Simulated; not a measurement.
**k/2H: the band gap up the ladder of functionals**

An exercise on one series of results from a longer session: the logs are not shown, and one member is left open.

Code: an electronic-structure code. PAW datasets, plane waves. Values at 0 K without nuclear motion; spin polarisation is off, and the phase may be a hypothetical one.

### Starting point

The cell was relaxed beforehand with r2SCAN+rVV10.

Space group Pmmn (No. 59), orthorhombic; conventional cell a = 3.303 Å, b = 13.117 Å, c = 5.723 Å, 20.66 Å³ an atom. Around Mo lie 6 Se at 2.53 Å; around Se lie 1 W at 2.52 Å and 2 Mo at 2.53 Å; around W lie 6 Se at 2.52–2.53 Å; around Se lie 2 W at 2.53 Å and 1 Mo at 2.53 Å.

As a file:

Space group Pmmn:1 (No. 59). a = 3.303 Å, b = 13.117 Å, c = 5.723 Å, α = 90.00°, β = 90.00°, γ = 90.00°
| atom | site | symmetry | x | y | z |
| --- | --- | --- | --- | --- | --- |
| Mo | 2a | mm2 | 0.5000 | 0.5000 | 0.5822 |
| Se | 4e | m.. | 0.0000 | 0.6267 | 0.4164 |
| W | 2b | mm2 | 0.0000 | 0.5000 | 0.0845 |
| Se | 4e | m.. | 0.5000 | 0.6265 | 0.9168 |

The first run:

Contents of input.yaml:

```yaml
crystal:
  lattice:
    - [3.3030572728, 0.0, 0.0]
    - [0.0, 13.1170338744, 0.0]
    - [0.0, 0.0, 5.7227390182]
  atoms:
    - { symbol: Mo, position: [0.5, 0.5, 0.5821962105] }
    - { symbol: Mo, position: [0.0, 0.0, 0.4178037895] }
    - { symbol: Se, position: [0.0, 0.6267369198, 0.4164492661] }
    - { symbol: Se, position: [0.5, 0.1267369198, 0.5835507339] }
    - { symbol: Se, position: [0.0, 0.3732630802, 0.4164492661] }
    - { symbol: Se, position: [0.5, 0.8732630802, 0.5835507339] }
    - { symbol: W, position: [0.0, 0.5, 0.0845136252] }
    - { symbol: W, position: [0.5, 0.0, 0.9154863748] }
    - { symbol: Se, position: [0.5, 0.6264605118, 0.9167528119] }
    - { symbol: Se, position: [0.0, 0.1264605118, 0.0832471881] }
    - { symbol: Se, position: [0.5, 0.3735394882, 0.9167528119] }
    - { symbol: Se, position: [0.0, 0.8735394882, 0.0832471881] }
kpoints:
  mp_grid: { grid: [8, 2, 4] }
  band_path:
    path:
      - [[0.0, 0.0, 0.0], [0.5, -2.893507158776e-33, -1.424151114519e-18], [0.5, 0.5, -1.424151114519e-18], [3.585395480688e-50, 0.5, -8.581433616459e-35], [0.0, 0.0, 0.0], [-3.37561009754e-37, -1.652880455888e-50, 0.5], [0.5, -2.893507158776e-33, 0.5], [0.5, 0.5, 0.5], [-3.37561009754e-37, 0.5, 0.5], [-3.37561009754e-37, -1.652880455888e-50, 0.5]]
      - [[0.5, -2.893507158776e-33, -1.424151114519e-18], [0.5, -2.893507158776e-33, 0.5]]
      - [[3.585395480688e-50, 0.5, -8.581433616459e-35], [-3.37561009754e-37, 0.5, 0.5]]
      - [[0.5, 0.5, -1.424151114519e-18], [0.5, 0.5, 0.5]]
    npoints: 10
hamiltonian:
  xc: pbe
scf:
  occupations: { method: fermi_dirac, width: 0.02 }
  n_extra_bands: 7
output:
  forces: true
  stress: true
  eigenvalues: true
```

Among the steps run: PBE band path; r2SCAN; HSE06; Single point with PBE+SOC; Single point with PBE0.

One table of the session follows, with a row left open; its other results are not shown here.

```
  level  gap (eV)
    PBE      0.93
 r2SCAN         ?
  HSE06      1.43
PBE+SOC      0.90
   PBE0      2.07
```

**Question.** Estimate the row for r2SCAN.

As computed: gap (eV): 1.05. In the column «gap (eV)» it lies between PBE (0.93) and HSE06 (1.43).

Meshes: PBE 8×2×4, r2SCAN 8×2×4, HSE06 4×2×4, PBE+SOC 8×2×4, PBE0 4×2×4

The gap runs from 0.90 eV (PBE+SOC) to 2.07 eV (PBE0). Against HSE06, PBE is short by 0.50 eV, at 65 % of it, and r2SCAN 74 %. PBE0 lies 0.65 eV above HSE06, which differs from it by screening the long-range exchange.

Limits of these values: Warnings in the runs' records: stress scf threshold loose, stress exchange threshold loose.

Timing: 5 timed runs behind this (inputs of 12 atoms) took 34 s to 4.6 min of wall time each (median 43 s), on one NVIDIA H100 GPU, with 2 threads of AMD EPYC 7R13 (Zen 3). Of these: r2SCAN single point, 34 s; PBE band structure, 43 s; HSE06 single point, 4.1 min; PBE0 single point, 4.6 min. Each time covers all that its run computed. The hosts were shared, and the program was a development build.
